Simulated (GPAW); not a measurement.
CuO:

```
Cu O
1.0
     3.17550    0.00000    0.00000
     0.00000    3.17550    0.00000
     0.00000    0.00000    4.64953
Cu O
2 2
Cartesian
  0.0000 0.0000 0.0000
  1.5877 1.5877 0.0000
  1.5877 0.0000 1.2414
  0.0000 1.5877 3.4081
```

The cell was built by a generator and needn't be a form met in nature.

Base run:

| Quantity | Value |
| --- | --- |
| Program | GPAW 26.7.0 |
| Functional | r2SCAN |
| Potentials or basis | GPAW PAW data sets (gpaw-data 1.2.1) |
| Cutoff | 800 eV |
| Basis | pw |
| k mesh | 7 × 7 × 5 |
| Occupations | fermi-dirac, width 0.05 eV |
| Spin | no spin polarisation |
| Hubbard terms | Cu d U = 2 eV |

Its results: band gap on the k mesh none (metal or under the smearing width); pressure 11.3 GPa; largest force 1.221 eV/Å.

Q: The run is repeated on the same cell with these changes: hubbard terms from Cu d U = 2 eV to Cu d U = 3 eV. What comes out?

A: Band gap on the k mesh none (metal or under the smearing width); pressure 10.8 GPa; largest force 1.221 eV/Å.

Caveats: with this Cu data set, volumes or pressures lay over 1.5 % or 2 GPa off other programs in two to four cells of ten; the PAW data sets were made with another functional, which shifts forces and pressure a little; the run has no spin polarisation; U without spin polarisation on a metal has little footing.

Not every run made on this cell is shown here.

Time and hardware: of two timed runs behind this (r2SCAN+U single point; inputs of 4 atoms), the shorter took 2.7 min of wall time and the longer 2.8 min, on one thread of Arm Neoverse V1. The hosts were shared with other jobs.
